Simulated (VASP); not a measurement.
The system is YN.

```
Y N
1.0
    -1.74501    1.74501    2.37986
     1.74501   -1.74501    2.37986
     1.74501    1.74501   -2.37986
Y N
1 1
Direct
  0.93234 0.93234 0.00000
  0.56766 0.56766 0.00000
```

The cell was built by a generator and needn't be a form met in nature.

* Program: VASP 6.6.1
* Task: relaxation of cell and atoms
* Functional: PBE
* Potentials or basis: VASP PAW PBE potentials, release 64 (Y_sv, N)
* Cutoff: 600 eV
* k mesh: 8 × 8 × 8
* Occupations: gaussian, width 0.1 eV
* Spin: no spin polarisation

At the start: pressure 41.5 GPa; volume 14.49 Å³/atom.

Question: Where does the relaxation end?

Answer: Over 21 steps the energy falls by 1232.3 meV/atom and the volume is 14.73 Å³/atom (+1.6 %); space group I4mm (No. 107, to 0.05 Å).

The path:
```
step  energy change (eV)  largest force (eV/Å)  pressure (GPa)  volume (Å³)
   1              0.0000               11.9071           41.50        28.99
   2             -0.4909                0.9194          -23.74        44.96
   3             -1.1424                0.2229          -20.99        41.89
   4             -1.3930                0.0513          -19.44        40.21
   5             -2.0349                0.0222          -14.74        34.75
   6             -2.3632                0.0567           -9.11        31.86
   7             -2.3487                1.0841           -1.24        30.42
   8             -2.3874                0.3107           -6.82        31.31
   9             -2.3886                0.4323           -5.79        31.12
  10             -2.3887                0.4033           -6.04        31.16
  11             -2.4219                0.3354            3.62        29.11
  12             -2.4264                0.3583            0.90        29.61
  13             -2.4376                0.2539            0.52        29.60
  14             -2.4570                0.0508           -0.15        29.56
  15             -2.4517                0.2877            0.49        29.48
  16             -2.4614                0.0109           -0.23        29.54
  17             -2.4640                0.0137           -0.18        29.52
  18             -2.4640                0.0320           -0.13        29.51
  19             -2.4641                0.0229           -0.16        29.52
  20             -2.4640                0.0423            0.47        29.40
  21             -2.4646                0.0319            0.14        29.46
```

Final structure:
```yaml
crystal:
  lattice:
    - [-1.73257, 1.73257, 2.45348]
    - [1.73257, -1.73257, 2.45348]
    - [1.73257, 1.73257, -2.45348]
  atoms:
    - { symbol: Y, position: [0.00316, 0.00316, 0.00000] }
    - { symbol: N, position: [0.49684, 0.49684, 0.00000] }
```

Cost: the PBE cell relaxation behind this (2 atoms in its input) took 7.3 min of wall time on one MPI rank of Intel Xeon Platinum 8488C (Sapphire Rapids). The command was `mpirun -np 1 vasp_std > vasp.out`. The host was shared, so the time is rough.
